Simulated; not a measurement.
**Relaxing ZrAl₂**

These are results of an electronic-structure code, DFT PBE, scalar-relativistic, plane waves, PAW, not measurements. Cutoff 420 eV, Γ-centred k mesh, Gaussian smearing, no spin polarisation in the final step.

This is the end of a relaxation of cell and atoms.

```
CELL_PARAMETERS angstrom
-2.47606 2.47606 2.78136
2.47606 -2.47606 2.78136
2.47606 2.47606 -2.78136
ATOMIC_POSITIONS crystal
Zr 0.00000 0.00000 0.00000
Al 0.75000 0.25000 0.50000
Al 0.25000 0.75000 0.50000
```

The zero of energy is the elements' standard structures at the same level; no fitted shifts are applied.

Question: What space group does it have?

Answer: I4/mmm (No. 139). Conventional cell: a = 4.952 Å, c = 5.563 Å. Zr has 8 Al at 2.84 Å; around Al lie 2 Al at 2.78 Å, 4 Zr at 2.84 Å and 4 Al at 3.50 Å.

Question: What is its formation energy per atom?

Answer: 0.25 eV/atom.

Question: Is it a metal?

Answer: Yes, bands cross the Fermi level on the 14×14×14 mesh.

The final run used a 14×14×14 mesh on its 3-atom cell and 0.10 eV smearing. For metals, differences of a few meV/atom aren't resolved. The cell came from a trial start, so ZrAl₂ may not exist in this structure.

Cost: 5 timed runs behind this needed 1.9 to 92 s of wall time each (median 11 s), on one thread (processor not recorded). Of these: PBE single point (6 atoms), 4.8 s; PBE cell relaxation (2 runs, 3 to 6 atoms), 82 to 92 s each. This isn't a like-for-like benchmark. The program was a development build.
